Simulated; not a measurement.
The elements of this relaxed trial crystal are hidden behind letters.

```
lattice vectors (Å)
  -1.8099    1.8099    8.1366
   1.8099   -1.8099    8.1366
   1.8099    1.8099   -8.1366
fractional positions
X 0.6776 0.6776 0.0000
X 0.3224 0.3224 0.0000
Z 0.0000 0.0000 0.0000
Q 0.6076 0.1076 0.5000
Q 0.8924 0.3924 0.5000
Q 0.2500 0.7500 0.5000
```

Method: DFT PBE, scalar-relativistic, plane waves, PAW. The final run on the 6-atom cell used 420 eV, a Γ-centred 10×10×10 mesh, 0.02 eV smearing and no spin polarisation.

- Space group: I-4m2 (No. 119)
- Conventional cell: a = 3.620 Å, c = 16.273 Å
- Volume per atom: 17.77 Å³
- Density: 3.53 g/cm³
- Energy over the elements: −0.850 eV/atom
- Gap on the 10×10×10 mesh of the 6-atom cell: 2.58 eV

Energies are uncorrected and count from the elements' standard states at the same level.

Question: X is an s-block element of period 2, Z is a d-block element of period 5 and Q is a p-block element of period 3. Which elements are they?

Answer: X = Be, Z = Cd, Q = S, so the formula is Be2CdS3. Density times volume gives a mean mass of 3.53 × 17.77/1.6605 = 37.8 u per atom, and this set has 37.8 u. Be is surrounded by 4 S at 2.14–2.16 Å; Cd is surrounded by 4 S at 2.52 Å; S on a site of symmetry 2mm is surrounded by 2 Be at 2.14 Å and 2 Cd at 2.52 Å; 1 more site not described. Other sets within the hints have nearly the same mass, so mass alone doesn't settle it; this one was computed.

Kohn–Sham gaps at this level usually fall short of measured ones. A structure relaxed within its symmetry needn't be a true minimum. Another cell of the same search, in Cmc2_1, lies 50 meV/atom lower, so this cell isn't the stable form at this level.

Cost: 3 of the runs behind this (PBE cell relaxation; inputs of 6 to 12 atoms) needed 21 to 99 s of wall time each, on one thread of Arm Neoverse V1. Launch command: `dft run input.yaml --threads 1 --pin off --max-ram 2560MiB --backend cpu --events-out ev --progress --plain --runs-dir out`. The hosts were shared, so the times are rough. The program was a development build.
